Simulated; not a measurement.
The calculation used an electronic-structure code, DFT PBE, scalar-relativistic, plane waves, PAW. Several structures of SbS₅ were relaxed, and the powder pattern of one of them was computed from 10° to 70° in 2θ (λ = 1.5406 Å; lines under 1 % are left out).

Cu Kα1 powder pattern (kinematic, no thermal factors).
```csv
2θ (°),relative intensity
14.65,29
20.14,9
22.02,14
26.55,50
29.09,27
29.55,20
30.01,36
36.78,100
37.16,1
38.00,36
40.94,5
41.95,16
44.35,5
44.90,22
44.98,4
46.96,20
47.48,3
47.87,21
48.86,9
49.67,2
50.62,10
54.40,9
54.67,7
60.24,17
60.31,3
61.34,7
61.60,8
62.37,3
63.12,9
63.27,3
63.77,4
65.02,9
65.44,3
66.00,2
67.86,15
68.52,7
```

**Question.** Which structure gives it?
A. Space group R-3m (No. 166), trigonal, a = 6.907 Å, c = 10.729 Å. Around Sb lie 6 S at 2.68 Å and 2 S at 3.05 Å; S on a site of symmetry 2/m has 2 S at 2.36 Å and 2 Sb at 2.68 Å; S on a site of symmetry 3m is surrounded by 3 S at 2.36 Å and 1 Sb at 3.05 Å.
B. Space group Cmmm (No. 65), orthorhombic, a = 4.732 Å, b = 12.081 Å, c = 4.034 Å. Sb has 4 S at 2.86 Å, 4 S at 3.11 Å and 4 S at 3.47 Å; S on a site of symmetry m2m has 4 S at 2.58 Å and 2 Sb at 2.86 Å; S on a site of symmetry mmm has 4 S at 2.58 Å and 4 Sb at 3.11 Å; 1 more site not described.
C. Space group F-43m (No. 216), cubic, a = 7.576 Å. Sb has 16 S at 3.16–3.28 Å; S on a site of symmetry -43m is surrounded by 12 S at 3.13 Å and 4 Sb at 3.28 Å; S on a site of symmetry 3m is surrounded by 3 S at 2.52 Å, 3 S at 2.84 Å, 3 S at 3.13 Å and 3 Sb at 3.16 Å.
D. Space group P6/mmm (No. 191), hexagonal, a = 6.560 Å, c = 3.224 Å. Sb is surrounded by 2 Sb at 3.22 Å and 18 S at 3.65–3.79 Å; around S on a site of symmetry -6m2 lie 6 S at 2.49 Å; S on a site of symmetry mmm is surrounded by 4 S at 2.49 Å, 6 S at 3.22–3.28 Å and 4 Sb at 3.65 Å.

**Answer.** B. Its strongest line, at 2θ = 36.78°, has d = λ/(2 sin θ) = 2.441 Å and is the (1 3 1) reflection of the conventional Cmmm cell with a = 4.732 Å, b = 12.081 Å, c = 4.034 Å. The others have their strongest lines at 17.0° (A); 39.4° (C); 39.1° (D).

The cells needn't be stable.
